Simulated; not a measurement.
**Two states of GdFe2B2**

```
Fe B Gd
1.0
     0.02826    3.55790   -0.02529
     3.63082    0.02826   -0.04793
     1.89357    1.82687   -4.71013
Fe B Gd
2 2 1
Direct
  0.70493 0.24895 0.55304
  0.24363 0.71653 0.50682
  0.32383 0.29970 0.31194
  0.61395 0.65106 0.74757
  0.92391 0.96604 0.03314
```

Single point with r2SCAN. Cutoff 500 eV, PAW datasets, 5×5×4 (shifted by 0.5, 0, 0 steps) k mesh, fermi-dirac filling (width 0.1 eV).

State A: Fe1 up, Fe2 up, Gd5 up (collinear spin). State B: Fe1 up, Fe2 up, Gd5 down (collinear spin).

Q: Which state is lower, and how do they differ?

A: State B is lower by 17.5 meV an atom at zero smearing; in free energy at this smearing B lies -16.4 meV an atom from A.

```csv
state,free energy (meV/atom),largest moment in a small sphere (μB),net moment (μB/cell),gap on mesh (eV),pressure (GPa),largest force (eV/Å)
A,16.4,6.97,9.64,metal,2.0,2.06
B,0.0,7.05,4.63,metal,1.9,2.00
```

Origin: a strained cell with displaced atoms, so it need not be a known compound. Caveats: the k mesh is coarse if the cell is a metal; atoms or cell far from equilibrium; f shells without a U or exact exchange are poorly placed.

Of two timed runs behind this (inputs of 5 atoms), the shorter needed 86 s of wall time and the longer 1.7 min, on one thread (processor not recorded). The program was a development build.
